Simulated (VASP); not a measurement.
Input of a VASP 6.6.1 run:

INCAR

```
SYSTEM = ZnH6
PREC = Accurate
ENCUT = 600
EDIFF = 1E-6
ISMEAR = 0
SIGMA = 0.02
LREAL = .False.
LASPH = .True.
NELM = 60
ALGO = Normal
ISIF = 3
LWAVE = .False.
LCHARG = .False.
GGA = PE
IBRION = 2
NSW = 100
EDIFFG = -0.01
```

KPOINTS

```
regular mesh
0
Gamma
  4 4 4
  0 0 0
```

The input POSCAR:

```
ZnH6
1.0
    5.5645161117      0.0000000000      0.0000000000
    0.0000000000      5.5645161117      0.0000000000
    0.0000000000      0.0000000000      5.5645161117
Zn H
1 6
Direct
    0.0000000000      0.0000000000      0.0000000000
    0.0674087307      0.5000000000      0.5000000000
    0.5000000000      0.0674087307      0.5000000000
    0.9325912693      0.5000000000      0.5000000000
    0.5000000000      0.9325912693      0.5000000000
    0.5000000000      0.5000000000      0.0674087307
    0.5000000000      0.5000000000      0.9325912693
```

Potentials or basis: VASP PAW PBE potentials, release 64 (Zn, H).

The run is started by

```sh
$ cat potpaw_PBE.64/Zn/POTCAR potpaw_PBE.64/H/POTCAR > POTCAR
$ mpirun -np 1 vasp_std > vasp.out
```

(1) Predict the space group after relaxing (to 0.05 Å).

(2) Estimate the relaxed volume.

(3) Predict the band gap on the k mesh.

(4) What does it give for the relaxed cell?

Answers

(1) Pm-3m (No. 221).

(2) 27.18 Å³/atom.

(3) 4.15 eV, direct.

(4) a = 5.752 Å, b = 5.752 Å, c = 5.752 Å, α = 90.00°, β = 90.00°, γ = 90.00°.

Cost: the PBE cell relaxation behind this (7 atoms in its input) needed 4.2 min on one MPI rank of Intel Xeon 6975P-C (Granite Rapids). The host was shared with other jobs, which can slow a run.
